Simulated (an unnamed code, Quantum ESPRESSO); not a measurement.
# Work function of Be(0001), 4 layers, one monolayer of B on fcc sites, part 2 of 6

How much energy does it take to lift an electron out of Be(0001), 4 layers, one monolayer of B on fcc sites, and how far do the settings matter?

Quantum ESPRESSO 7.5; plane-wave DFT, PBE, GBRV ultrasoft pseudopotentials; geometry and cross-check by the unnamed code with PAW datasets.

So far. Step 2 (Relaxation with the unnamed code): The relaxation lowers the energy by 107 meV an atom. Held were the atoms numbered 1 and 2; the forces quoted are those on the free ones.

### 3. SCF with pw.x

A dipole correction (tefield, dipfield, eamp = 0) lets each face keep its own vacuum level; its ramp sits in the vacuum at emaxpos, and symmetry is switched off.

Level of this step: plane-wave DFT, PBE, GBRV ultrasoft pseudopotentials (Quantum ESPRESSO 7.5).

File scf.in:

```
&control
  prefix = 'scf'
  outdir = './out'
  pseudo_dir = './pseudo'
  calculation = 'scf'
  tprnfor = .true.
  tefield = .true.
  dipfield = .true.
/
&system
  ibrav = 0
  nat = 5
  ntyp = 2
  ecutwfc = 40
  ecutrho = 200
  occupations = 'smearing'
  smearing = 'mv'
  degauss = 0.02
  edir = 3
  emaxpos = 0.97
  eopreg = 0.04
  eamp = 0.0
/
&electrons
  conv_thr = 1e-07
  mixing_beta = 0.4
  electron_maxstep = 120
  mixing_mode = 'local-TF'
/
ATOMIC_SPECIES
  Be  9.0122  be_pbe_v1.4.uspp.F.UPF
  B   10.8100  b_pbe_v1.4.uspp.F.UPF
CELL_PARAMETERS angstrom
  2.29000000001942 0.00000000000000 0.00000000000000
  1.14500000000971 1.98319817468318 0.00000000000000
  0.00000000000000 0.00000000000000 24.38264500000000
ATOMIC_POSITIONS crystal
  Be  0.666666666667 0.666666666667 0.340406055200
  Be  -0.000000000000 -0.000000000000 0.413991796200
  Be  0.666666666667 0.666666666667 0.487114245076
  Be  -0.000000000000 -0.000000000000 0.563654370069
  B   0.333333333333 0.333333333333 0.629223553537
K_POINTS automatic
  12 12 1 0 0 0
```

On the command line:

```console
OMP_NUM_THREADS=1 mpirun -n 2 pw.x -nk 2 -in scf.in > scf.out
```

The log of the run:

```text
Program PWSCF v.7.5 starts
[citation notice left out]

     Parallel version (MPI & OpenMP), running on       2 processor cores
     Number of MPI processes:                 2
     Threads/MPI process:                     1

     MPI processes distributed on     1 nodes
[...]
Current dimensions of program PWSCF are:
     Max number of different atomic species (ntypx) = 10
     Max number of k-points (npk) =  40000
     Max angular momentum in pseudopotentials (lmaxx) =  4
     Presently no symmetry can be used with electric field

     K-points division:     npool     =       2
     Subspace diagonalization in iterative solution of the eigenvalue problem:
     a serial algorithm will be used

     G-vector sticks info
     --------------------
     sticks:   dense  smooth     PW     G-vecs:    dense   smooth      PW
     Sum         253     199     73                35667    25427    5585

     Using Slab Decomposition

     bravais-lattice index     =            0
     lattice parameter (alat)  =       4.3275  a.u.
     unit-cell volume          =     747.2725 (a.u.)^3
     number of atoms/cell      =            5
     number of atomic types    =            2
     number of electrons       =        19.00
     number of Kohn-Sham states=           14
     kinetic-energy cutoff     =      40.0000  Ry
     charge density cutoff     =     200.0000  Ry
     scf convergence threshold =      1.0E-07
     mixing beta               =       0.4000
     number of iterations used =            8  local-TF  mixing
     Exchange-correlation=  SLA  PW   PBX  PBC
                           (   1   4   3   4   0   0   0)

     celldm(1)=   4.327473  celldm(2)=   0.000000  celldm(3)=   0.000000
     celldm(4)=   0.000000  celldm(5)=   0.000000  celldm(6)=   0.000000

     crystal axes: (cart. coord. in units of alat)
               a(1) = (   1.000000   0.000000   0.000000 )
               a(2) = (   0.500000   0.866025   0.000000 )
               a(3) = (   0.000000   0.000000  10.647443 )

     reciprocal axes: (cart. coord. in units 2 pi/alat)
               b(1) = (  1.000000 -0.577350  0.000000 )
               b(2) = (  0.000000  1.154701  0.000000 )
               b(3) = (  0.000000  0.000000  0.093919 )

     PseudoPot. # 1 for Be read from file:
     ./pseudo/be_pbe_v1.4.uspp.F.UPF
     Pseudo is Ultrasoft, Zval =  4.0
     Generated by new atomic code, or converted to UPF format
     Using radial grid of  769 points,  6 beta functions with:
                l(1) =   0
                l(2) =   0
                l(3) =   0
                l(4) =   1
                l(5) =   1
                l(6) =   2
     Q(r) pseudized with 10 coefficients,  rinner =    1.000   1.000   1.000
                                                       1.000   1.000

     PseudoPot. # 2 for B  read from file:
     ./pseudo/b_pbe_v1.4.uspp.F.UPF
     Pseudo is Ultrasoft + core correction, Zval =  3.0
     Generated by new atomic code, or converted to UPF format
     Using radial grid of  781 points,  4 beta functions with:
                l(1) =   0
                l(2) =   0
                l(3) =   1
                l(4) =   1
     Q(r) pseudized with  8 coefficients,  rinner =    1.100   1.100   1.100

     atomic species   valence    mass     pseudopotential
     Be                4.00     9.01220     Be( 1.00)
     B                 3.00    10.81000     B ( 1.00)

     No symmetry found

   Cartesian axes

     site n.     atom                  positions (alat units)
         1        Be     tau(   1) = (   1.0000000   0.5773503   3.6244541  )
         2        Be     tau(   2) = (   0.0000000   0.0000000   4.4079541  )
         3        Be     tau(   3) = (   1.0000000   0.5773503   5.1865213  )
         4        Be     tau(   4) = (   0.0000000   0.0000000   6.0014779  )
         5        B      tau(   5) = (   0.5000000   0.2886751   6.6996221  )

     number of k points=    74  Marzari-Vanderbilt smearing, width (Ry)=  0.0200
                       cart. coord. in units 2pi/alat
        k(    1) = (   0.0000000   0.0000000   0.0000000), wk =   0.0138889
        k(    2) = (   0.0000000   0.0962250   0.0000000), wk =   0.0277778
        k(    3) = (   0.0000000   0.1924501   0.0000000), wk =   0.0277778
        k(    4) = (   0.0000000   0.2886751   0.0000000), wk =   0.0277778
        k(    5) = (   0.0000000   0.3849002   0.0000000), wk =   0.0277778
        k(    6) = (   0.0000000   0.4811252   0.0000000), wk =   0.0277778
        k(    7) = (   0.0000000  -0.5773503   0.0000000), wk =   0.0138889
        k(    8) = (   0.0833333  -0.0481125   0.0000000), wk =   0.0277778
        k(    9) = (   0.0833333   0.0481125   0.0000000), wk =   0.0277778
        k(   10) = (   0.0833333   0.1443376   0.0000000), wk =   0.0277778
[...]
k(   74) = (  -0.5000000  -0.2886751   0.0000000), wk =   0.0138889

     Dense  grid:    35667 G-vectors     FFT dimensions: (  20,  20, 216)

     Smooth grid:    25427 G-vectors     FFT dimensions: (  18,  18, 192)

     Initial potential from superposition of free atoms

     starting charge      18.9991, renormalised to      19.0000

     negative rho (up, down):  7.633E-05 0.000E+00

     Adding external electric field

     Computed dipole along edir(3) :
        Dipole                0.0011 Ry au,          0.0029 Debye
        Dipole field          0.0000 Ry au,

        Potential amp.       -0.0017 Ry
        Total length         44.2335 bohr

     Starting wfcs are   24 randomized atomic wfcs

     Self-consistent Calculation

     iteration #  1     ecut=    40.00 Ry     beta= 0.40
     Davidson diagonalization with overlap
     ethr =  1.00E-02,  avg # of iterations =  2.1

     negative rho (up, down):  1.284E-06 0.000E+00

     Adding external electric field

     Computed dipole along edir(3) :
        Dipole                0.0007 Ry au,          0.0018 Debye
        Dipole field          0.0000 Ry au,

        Potential amp.       -0.0011 Ry
        Total length         44.2335 bohr

     total energy              =    -119.21513311 Ry
     estimated scf accuracy    <       0.54852690 Ry

     iteration #  2     ecut=    40.00 Ry     beta= 0.40
[...]
negative rho (up, down):  1.851E-07 0.000E+00

[...]
Dipole               -0.0267 Ry au,         -0.0678 Debye
[...]
total energy              =    -119.18656644 Ry
     estimated scf accuracy    <       0.00423518 Ry

     iteration #  9     ecut=    40.00 Ry     beta= 0.40
[...]
negative rho (up, down):  6.415E-03 0.000E+00

[...]
Dipole               -0.0206 Ry au,         -0.0523 Debye
[...]
total energy              =    -119.18679814 Ry
     estimated scf accuracy    <       0.00435996 Ry

     iteration # 10     ecut=    40.00 Ry     beta= 0.40
[...]
negative rho (up, down):  3.506E-03 0.000E+00

[...]
Dipole               -0.0035 Ry au,         -0.0089 Debye
[...]
total energy              =    -119.18684095 Ry
     estimated scf accuracy    <       0.00143675 Ry

     iteration # 11     ecut=    40.00 Ry     beta= 0.40
[...]
negative rho (up, down):  4.158E-03 0.000E+00

[...]
Dipole               -0.0061 Ry au,         -0.0156 Debye
[...]
total energy              =    -119.18685564 Ry
     estimated scf accuracy    <       0.00280406 Ry

     iteration # 12     ecut=    40.00 Ry     beta= 0.40
[...]
negative rho (up, down):  1.034E-03 0.000E+00

[...]
Dipole                0.0049 Ry au,          0.0124 Debye
[...]
total energy              =    -119.18679240 Ry
     estimated scf accuracy    <       0.00324315 Ry

     iteration # 13     ecut=    40.00 Ry     beta= 0.40
[...]
negative rho (up, down):  8.327E-04 0.000E+00

[...]
Dipole                0.0039 Ry au,          0.0099 Debye
[...]
total energy              =    -119.18678149 Ry
     estimated scf accuracy    <       0.00071963 Ry

     iteration # 14     ecut=    40.00 Ry     beta= 0.40
[...]
negative rho (up, down):  7.368E-04 0.000E+00

[...]
Dipole                0.0021 Ry au,          0.0054 Debye
[...]
total energy              =    -119.18679778 Ry
     estimated scf accuracy    <       0.00000885 Ry

     iteration # 15     ecut=    40.00 Ry     beta= 0.40
[...]
negative rho (up, down):  4.782E-04 0.000E+00

[...]
Dipole               -0.0005 Ry au,         -0.0013 Debye
[...]
total energy              =    -119.18679691 Ry
     estimated scf accuracy    <       0.00000598 Ry

     iteration # 16     ecut=    40.00 Ry     beta= 0.40
[...]
negative rho (up, down):  2.936E-04 0.000E+00

[...]
Dipole               -0.0018 Ry au,         -0.0046 Debye
[...]
total energy              =    -119.18679644 Ry
     estimated scf accuracy    <       0.00000251 Ry

     iteration # 17     ecut=    40.00 Ry     beta= 0.40
[...]
negative rho (up, down):  1.203E-04 0.000E+00

[...]
Dipole               -0.0019 Ry au,         -0.0049 Debye
[...]
total energy              =    -119.18679652 Ry
     estimated scf accuracy    <       0.00000017 Ry

     iteration # 18     ecut=    40.00 Ry     beta= 0.40
[...]
negative rho (up, down):  9.819E-05 0.000E+00

[...]
Dipole               -0.0024 Ry au,         -0.0060 Debye
[...]
total energy              =    -119.18679641 Ry
     estimated scf accuracy    <       0.00000024 Ry

     iteration # 19     ecut=    40.00 Ry     beta= 0.40
[...]
negative rho (up, down):  7.734E-05 0.000E+00

[...]
Dipole               -0.0016 Ry au,         -0.0039 Debye
[...]
End of self-consistent calculation

          k = 0.0000 0.0000 0.0000 (  3291 PWs)   bands (ev):

   -99.9811 -99.7654 -99.5151 -99.4999 -12.7534 -10.3342  -8.8121  -6.7668
    -4.3978  -2.7559   2.7865   4.2823   4.6034   5.4177

          k = 0.0000 0.0962 0.0000 (  3259 PWs)   bands (ev):

   -99.9801 -99.7645 -99.5139 -99.4992 -12.5443 -10.1358  -8.6098  -6.5606
    -4.1796  -2.5226   2.9111   4.5198   4.8562   5.6643

          k = 0.0000 0.1925 0.0000 (  3233 PWs)   bands (ev):

   -99.9778 -99.7622 -99.5112 -99.4975 -11.9175  -9.5407  -8.0057  -5.9491
    -3.5380  -1.8286   3.2320   5.1837   5.6122   6.3923

          k = 0.0000 0.2887 0.0000 (  3206 PWs)   bands (ev):

   -99.9748 -99.7592 -99.5075 -99.4952 -10.8759  -8.5519  -7.0115  -4.9617
    -2.5310  -0.7054   3.2660   4.5585   6.4101   6.8688

          k = 0.0000 0.3849 0.0000 (  3176 PWs)   bands (ev):

   -99.9717 -99.7561 -99.5039 -99.4928  -9.4292  -7.1845  -5.6701  -3.7134
    -1.4318   0.5696   1.2914   3.3684   5.3765   6.9046

          k = 0.0000 0.4811 0.0000 (  3162 PWs)   bands (ev):

   -99.9695 -99.7539 -99.5011 -99.4913  -7.6103  -5.5158  -4.2431  -3.0525
    -1.6175  -0.4024   1.6317   2.8595   3.6196   5.1186

[...]
the Fermi energy is    -0.2040 ev

!    total energy              =    -119.18679637 Ry
     estimated scf accuracy    <       0.00000006 Ry
     smearing contrib. (-TS)   =       0.00051490 Ry
     internal energy E=F+TS    =    -119.18731127 Ry

     The total energy is F=E-TS. E is the sum of the following terms:
     one-electron contribution =    -963.59770282 Ry
     hartree contribution      =     464.92578382 Ry
     xc contribution           =     -23.02076128 Ry
     ewald contribution        =     402.50536897 Ry
     electric field correction =       0.00000004 Ry

     convergence has been achieved in  19 iterations

     negative rho (up, down):  7.734E-05 0.000E+00

     Forces acting on atoms (cartesian axes, Ry/au):

     atom    1 type  1   force =    -0.00000016    0.00000007   -0.00218472
     atom    2 type  1   force =     0.00000012   -0.00000007    0.00193858
     atom    3 type  1   force =     0.00000007    0.00000003    0.00052100
     atom    4 type  1   force =    -0.00000000   -0.00000006   -0.00075724
     atom    5 type  2   force =    -0.00000003    0.00000003    0.00048238

     Total force =     0.003100     Total SCF correction =     0.000848
     SCF correction compared to forces is large: reduce conv_thr to get better values

[...]
=------------------------------------------------------------------------------=
   JOB DONE.
=------------------------------------------------------------------------------=
[key lines of the parts left out:]
Dipole field         -0.0000 Ry au,
```

Hardware: 2 MPI ranks of Arm Neoverse V2, shared host.

Numbers from this step:

```
free energy             : -1621.6190 eV
Fermi energy            : -0.204 eV
dipole along the normal : -8.12e-4 e·Å
```

The run needed 19 iterations to bring the estimated error under 1e-07 Ry; the largest force on any atom, held or free, is 0.06 eV/Å.

### 4. Electrostatic potential

The vacuum level is read from the electrostatic potential (plot_num = 11), averaged over planes.

File pot.in:

```
&inputpp
  prefix = 'scf'
  outdir = './out'
  filplot = 'pot.dat'
  plot_num = 11
/
```

On the command line:

```console
OMP_NUM_THREADS=1 mpirun -n 2 pp.x -in pot.in > pot.out
```

The log of the run:

```text
[banner, memory and clock lines left out]
Program POST-PROC v.7.5 starts

          URL

     ./out/scf.save/

     IMPORTANT: XC functional enforced from input :
     Exchange-correlation= PBE
                           (   1   4   3   4   0   0   0)
     Any further DFT definition will be discarded
     Please, verify this is what you really want

     negative rho (up, down):  7.734E-05 0.000E+00

     Adding external electric field

     Computed dipole along edir(3) :
        Dipole               -0.0016 Ry au,         -0.0039 Debye
        Dipole field         -0.0000 Ry au,

        Potential amp.        0.0023 Ry
        Total length         44.2335 bohr

     Calling punch_plot, plot_num =  11

     Adding external electric field

     Computed dipole along edir(3) :
        Dipole               -0.0016 Ry au,         -0.0039 Debye
        Dipole field         -0.0000 Ry au,

        Potential amp.        0.0023 Ry
        Total length         44.2335 bohr

     Writing data to file  pot.dat
     Message from routine chdens:
     namelist plot not found or invalid, exiting
```

Read from the output:

```
work function of the upper face                                       : 5.177 eV
slope of the potential above                                          : 6.44e-6 eV/Å
upper vacuum line continued to the top atoms, over the Fermi level    : 5.177 eV
work function of the lower face                                       : 5.144 eV
slope of the potential below                                          : -5.98e-5 eV/Å
lower vacuum line continued to the bottom atoms, over the Fermi level : 5.144 eV
```

The potential energy, planar mean oscillates, so the rows of the table below give means over windows of 1.81 Å about each position, cut where the curve ends. Its maxima inside the range that stand out by 2 % of the span (Å: eV): 9.1: -1.23, 10.9: -1.50, 12.8: -1.15, 14.6: -2.98. Its minima: 8.2: -7.19, 10.0: -7.56, 11.9: -7.86, 13.7: -8.11, 15.4: -15.8.

Electrostatic potential energy of an electron, with the sawtooth; zero at the Fermi level. Potential energy, planar mean against z; means over each step:

| z (Å) | potential energy, planar mean (eV) |
| --- | --- |
| 0.91 | 5.14 |
| 2.71 | 5.14 |
| 4.52 | 5.14 |
| 6.33 | 4.59 |
| 8.14 | -4.08 |
| 9.95 | -4.93 |
| 11.76 | -5.14 |
| 13.57 | -5.34 |
| 15.38 | -7.57 |
| 17.20 | 4.62 |
| 19.00 | 5.17 |
| 20.81 | 5.18 |
| 22.62 | 5.18 |

Electrostatic potential energy in the ca plane at fractional y = 0.667, with atoms of Be within 0.2 Å of it. With pseudopotentials it is smooth inside the atoms' cores, unlike the true potential.

Ten even steps from '0' (-18 eV) to '9' (5 eV), each cell a mean:
```
99862015766675101576567766799999999999999999
99840203777773020477777777899999999999999999
99830502777773150377778878899999999999999999
99850004777774000577677777899999999999999999
99863136765676313676567655789999999999999999
99987667743467666764246523689999999999999999
99987777642467767764235412689999999999999999
99976567753467546764346534689999999999999999
```
Columns run along c (16.0 Å, from fractional 0.27 to 0.92 of the cell; values clipped at the 3rd and 97th percentile), rows up along a (2.3 Å). Atoms in or near the plane, at fractional coordinates: Be at (0.34, 0.67), Be at (0.49, 0.67).

The vacuum is flat to 0.1 meV/Å, so its level is well defined. Inside the slab the curve depends on the local part of the pseudopotentials; only the vacuum level has a meaning of its own.

### 5. Density by pp.x

The density shows how far the electrons spill into the vacuum.

File rho.in:

```
&inputpp
  prefix = 'scf'
  outdir = './out'
  filplot = 'rho.dat'
  plot_num = 0
/
```

On the command line:

```console
OMP_NUM_THREADS=1 mpirun -n 2 pp.x -in rho.in > rho.out
```

The log of the run:

```text
[banner, memory and clock lines left out]
Program POST-PROC v.7.5 starts

          URL

     ./out/scf.save/

     IMPORTANT: XC functional enforced from input :
     Exchange-correlation= PBE
                           (   1   4   3   4   0   0   0)
     Any further DFT definition will be discarded
     Please, verify this is what you really want

     negative rho (up, down):  7.734E-05 0.000E+00

     Adding external electric field

     Computed dipole along edir(3) :
        Dipole               -0.0016 Ry au,         -0.0039 Debye
        Dipole field         -0.0000 Ry au,

        Potential amp.        0.0023 Ry
        Total length         44.2335 bohr

     Calling punch_plot, plot_num =   0
     Writing data to file  rho.dat
     Message from routine chdens:
     namelist plot not found or invalid, exiting
```

Read from the output:

| Property | Result |
| --- | --- |
| electrons by integration | 19.00 e |

The valence density, planar mean oscillates, so the rows of the table below give means over windows of 1.75 Å about each position, cut where the curve ends. Its maxima inside the range that stand out by 2 % of the span (Å: e/Å³): 8.4: 1.33, 10.0: 1.33, 11.9: 1.37, 13.8: 1.37, 15.0: 0.424. Its minima: 9.3: 0.245, 11.1: 0.252, 13.0: 0.234, 14.2: 0.309.

Mean over planes. Table of valence density, planar mean by z; means over each step:

| z (Å) | valence density, planar mean (e/Å³) |
| --- | --- |
| 4.38 | 1.1e-4 |
| 6.12 | 0.0114 |
| 7.88 | 0.428 |
| 9.62 | 0.496 |
| 11.38 | 0.495 |
| 13.12 | 0.478 |
| 14.88 | 0.383 |
| 16.62 | 0.0993 |
| 18.38 | 7.5e-4 |
| 20.12 | 3.3e-6 |

Valence density in the ca plane at fractional y = 0.667, with atoms of Be within 0.2 Å of it. It is the smooth field of the valence electrons, not physical close to the nuclei.

Ten steps, logarithmic in the rise over the least value, from '0' (0 e/Å³) to '9' (18 e/Å³), each cell a mean:
```
00012421112211232111211222110000000000000000
00014851122212585211111121110000000000000000
00115961122212696211111111100000000000000000
00013631112212363111111222110000000000000000
00011211111111121111112222110000000000000000
00011221111111121111122222210000000000000000
00011111111111111111122222210000000000000000
00011111111111111111122222210000000000000000
```
Columns run along c (16.0 Å, from fractional 0.27 to 0.92 of the cell), rows up along a (2.3 Å). Atoms in or near the plane, at fractional coordinates: Be at (0.34, 0.67), Be at (0.49, 0.67).

The density integrates to 19.000 electrons, as the 19 of the input ask.

(Part 2 of 6 ends here.)

[Logs are printed without paths, hosts, clocks, repeated set-up lines and the standing remarks that a program may print on its own settings, such as how far it seeks lower states.]

[Hosts, paths, dates, database ids (printed as entryN), source tags and the programs' standing remarks are cut or masked in the printed files.]

[Maps of the electrostatic potential energy from the unnamed code leave out the sawtooth potential of an applied field or a dipole correction, so their vacuum need not be flat; planar profiles and work functions include it.]
